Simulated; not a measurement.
A plane-wave DFT run (scalar-relativistic PAW potentials unless the input names others): input and command.

```yaml
crystal:
  lattice:
    - [0.0, 2.4120462433, 2.4120462433]
    - [2.4120462433, 0.0, 2.4120462433]
    - [2.4120462433, 2.4120462433, 0.0]
  atoms:
    - { symbol: B, position: [0.0, 0.0, 0.0], spin: 0.25 }
    - { symbol: F, position: [0.25, 0.25, 0.25] }
    - { symbol: F, position: [0.75, 0.75, 0.75] }
basis:
  ecutwfc: 420
kpoints:
  mp_grid: { grid: [16, 16, 16] }
hamiltonian:
  xc: pbe
scf:
  occupations: { method: gaussian, width: 0.1 }
  max_iter: 60
output:
  forces: true
  eigenvalues: true
  stress: true
magnetization:
  spin_polarized: true
total_charge: 6
```

```bash
dft run input.yaml --threads 1 --pin off --max-ram 2560MiB --backend cpu --events-out ev --progress --plain --runs-dir out
```

Abridged log:
```
Basis set: ecut = 420 eV, 537 PW (Γ), exchange–correlation on 48×48×48 points (8 copies of the dense FFT grid, shifted against one another)
Bands: 10, of which v1, the nominal top of the filled ones, is band 6 counted from 1 (5 counted from 0)
Symmetry: 48 space group operations
k-points: 145 of 4096
SCF iter   1: F=—  HF=-1780.224468 eV  |F-HF|=—  |Δ(HF+E_count)|=         —  Δρ=2.73e-1 (↑2.73e-1 ↓2.61e-1) dr2=4.58e1  dr2_m=1.68e-2  M=0.071 μB ∫|m|=0.071 μB  β_m=0.30  ethr=3.10e-3  ⟨swp⟩=5.0  Hψ=18555  notcnv=0
SCF iter   2: F=—  HF=-1770.682612 eV  |F-HF|=—  |Δ(HF+E_count)|=    9.54e0  Δρ=1.87e-1 (↑1.87e-1 ↓1.68e-1) dr2=2.34e1  dr2_m=2.47e-2  M=0.156 μB ∫|m|=0.156 μB  β_m=0.30  ethr=3.10e-3  ⟨swp⟩=3.0  Hψ=8703  notcnv=0
SCF iter   3: F=—  HF=-1761.744392 eV  |F-HF|=—  |Δ(HF+E_count)|=    8.94e0  Δρ=6.65e-2 (↑6.07e-2 ↓6.65e-2) dr2=1.38e0  dr2_m=8.06e-3  M=0.162 μB ∫|m|=0.162 μB  β_m=0.30  ethr=3.10e-3  ⟨swp⟩=5.3  Hψ=9936  notcnv=0
SCF iter   4: F=—  HF=-1761.934324 eV  |F-HF|=—  |Δ(HF+E_count)|=   1.90e-1  Δρ=5.18e-2 (↑5.18e-2 ↓2.79e-2) dr2=1.34e0  dr2_m=3.88e-2  M=0.286 μB ∫|m|=0.286 μB  β_m=0.30  ethr=3.10e-3  ⟨swp⟩=3.1  Hψ=8465  notcnv=0  defer=28
SCF iter   5: F=—  HF=-1761.528172 eV  |F-HF|=—  |Δ(HF+E_count)|=   4.06e-1  Δρ=2.25e-2 (↑6.36e-3 ↓2.25e-2) dr2=5.86e-2  dr2_m=5.05e-2  M=0.380 μB ∫|m|=0.380 μB  β_m=0.30  ethr=3.10e-3  ⟨swp⟩=3.0  Hψ=6333  notcnv=0  defer=28
SCF iter   6: F=—  HF=-1761.517028 eV  |F-HF|=—  |Δ(HF+E_count)|=   1.11e-2  Δρ=2.23e-2 (↑2.23e-2 ↓2.05e-2) dr2=7.33e-4  dr2_m=1.18e-1  M=0.567 μB ∫|m|=0.567 μB  β_m=1.00  ethr=5.33e-4  ⟨swp⟩=2.3  Hψ=5604  notcnv=0  defer=28
SCF iter   7: F=—  HF=-1761.565470 eV  |F-HF|=—  |Δ(HF+E_count)|=   4.84e-2  Δρ=3.70e-2 (↑3.70e-2 ↓3.67e-2) dr2=3.80e-5  dr2_m=3.49e-1  M=1.172 μB ∫|m|=1.172 μB  β_m=1.00  ethr=6.66e-6  ⟨swp⟩=2.2  Hψ=5572  notcnv=0  defer=28
SCF iter   8: F=—  HF=-1761.749578 eV  |F-HF|=—  |Δ(HF+E_count)|=   1.84e-1  Δρ=8.27e-2 (↑8.27e-2 ↓7.85e-2) dr2=3.44e-3  dr2_m=1.67e0  M=2.503 μB ∫|m|=2.503 μB  β_m=1.00  ethr=3.45e-7  ⟨swp⟩=3.0  Hψ=6677  notcnv=0  defer=28
   ...
SCF iter  13: F=—  HF=-1765.784705 eV  |F-HF|=—  |Δ(HF+E_count)|=   3.11e-1  Δρ=2.69e-2 (↑2.69e-2 ↓4.35e-3) dr2=1.46e-1  dr2_m=3.45e-2  M=5.000 μB ∫|m|=5.004 μB  β_m=0.30  ethr=3.45e-7  ⟨swp⟩=3.2  Hψ=6724  notcnv=0  defer=61
SCF iter  14: F=—  HF=-1765.976665 eV  |F-HF|=—  |Δ(HF+E_count)|=   1.92e-1  Δρ=3.21e-2 (↑3.21e-2 ↓7.28e-3) dr2=2.13e-1  dr2_m=4.12e-2  M=5.000 μB ∫|m|=5.005 μB  β_m=0.30  ethr=3.45e-7  ⟨swp⟩=3.1  Hψ=6493  notcnv=0  defer=61
SCF iter  15: F=—  HF=-1766.024293 eV  |F-HF|=—  |Δ(HF+E_count)|=   4.76e-2  Δρ=2.84e-2 (↑2.84e-2 ↓6.56e-3) dr2=1.76e-1  dr2_m=3.22e-2  M=5.000 μB ∫|m|=5.007 μB  β_m=0.30  ethr=3.45e-7  ⟨swp⟩=2.5  Hψ=5718  notcnv=0  defer=65
Mixer restart at iter 15: flushing history
spin-set hold released at iteration 15 (site moments' squared step at or under half its running peak, from the soft ceiling on): the magnetisation degrees of freedom join the quasi-Newton model from the next iteration; the mixer history was flushed
SCF iter  16: F=—  HF=-1765.982036 eV  |F-HF|=—  |Δ(HF+E_count)|=   4.23e-2  Δρ=1.45e-2 (↑1.45e-2 ↓1.95e-3) dr2=3.75e-2  dr2_m=1.17e-2  M=5.000 μB ∫|m|=5.010 μB  β_m=0.46  ethr=3.45e-7  ⟨swp⟩=4.2  Hψ=8392  notcnv=0  defer=67
SCF iter  17: F=—  HF=-1765.987288 eV  |F-HF|=—  |Δ(HF+E_count)|=   5.25e-3  Δρ=2.29e-3 (↑1.26e-3 ↓2.29e-3) dr2=3.28e-4  dr2_m=7.02e-4  M=5.000 μB ∫|m|=5.015 μB  β_m=0.73  ethr=3.45e-7  ⟨swp⟩=3.7  Hψ=7946  notcnv=0  defer=85
SCF iter  18: F=—  HF=-1765.990194 eV  |F-HF|=—  |Δ(HF+E_count)|=   2.91e-3  Δρ=3.20e-4 (↑3.20e-4 ↓4.51e-5) dr2=1.60e-5  dr2_m=5.52e-6  M=5.000 μB ∫|m|=5.017 μB  β_m=0.78  ethr=3.45e-7  ⟨swp⟩=2.4  Hψ=5552  notcnv=0  defer=100
SCF iter  19: F=—  HF=-1765.989705 eV  |F-HF|=—  |Δ(HF+E_count)|=   4.89e-4  Δρ=4.63e-5 (↑3.26e-5 ↓4.63e-5) dr2=1.71e-7  dr2_m=3.71e-7  M=5.000 μB ∫|m|=5.018 μB  β_m=0.89  ethr=1.45e-7  ⟨swp⟩=2.0  Hψ=4151  notcnv=0  defer=100
SCF iter  20: F=-1765.989706 eV  HF=-1765.989706 eV  |F-HF|=1.05e-8  |Δ(HF+E_count)|=   5.31e-7  Δρ=4.78e-6 (↑4.76e-6 ↓4.78e-6) dr2=2.01e-8  dr2_m=1.30e-10  M=5.000 μB ∫|m|=5.018 μB  ethr=9.09e-10  ⟨swp⟩=7.6  Hψ=18027  notcnv=0
SCF 1 converged in 20 iterations: F = -1765.989706 eV  dr2 = 2.01e-8
SCF converged after 20 iterations
Magnetization: 5.0000 μB (8.0000 up, 3.0000 down)
Absolute magnetization: 5.0180 μB (∫|ρ↑−ρ↓|, with the PAW one-centre terms)
Spin contamination: 0.0217 ħ² per cell (⟨S²⟩ above its minimum at these occupations)
Per-site moments (μB) at R_I (Å): [(-0.00407627, 0.86166849), (2.38488853, 0.86166849), (2.38488853, 0.86166849)]
Free energy (F): -1765.989706 eV
Harris-Foulkes:  -1765.989706 eV  (|F-HF|=1.05e-8)
Internal energy: -1765.978111 eV  (E = F + TS)
E sigma→0 (E₀):  -1765.983908 eV
Entropy (-TS):   -0.011595 eV (-3.865 meV/atom)
Fermi energy:    -4.291642 eV
--- Forces (eV/Å), atoms counted from 1 ---
  atom   1  B      0.00000000     0.00000000     0.00000000
  atom   2  F      0.00000000     0.00000000     0.00000000
  atom   3  F      0.00000000     0.00000000     0.00000000
--- Stress (GPa, compression-positive) ---
        7.251753       0.000000       0.000000
        0.000000       7.251753       0.000000
        0.000000       0.000000       7.251753
  P = ⅓ Tr σ = 7.2518 GPa (72.518 kbar)
```

Q: What is wrong with this input?

A: The fault is a net charge on a solid that should be neutral, 6 electrons a cell too few, offset by a uniform background, so that energy and pressure hang on that convention (total_charge: not typed → 6, the first being the value of the sound run). Setting it back cures it. The run converged all the same, with a total energy on another zero, pressure 7.25 GPa (with the neutralising background of the charged cell), largest force 0.000 eV/Å, no gap on the mesh, so convergence alone doesn't show that an input is right. A reference run on usual settings, whose relaxation ended at this geometry, converged, and the end of its own relaxation has pressure 0.01 GPa, largest force 0.000 eV/Å, no gap on the mesh.

It took 18 s on 1 thread of Arm Neoverse N1 (shared host), peak memory 0.33 GiB.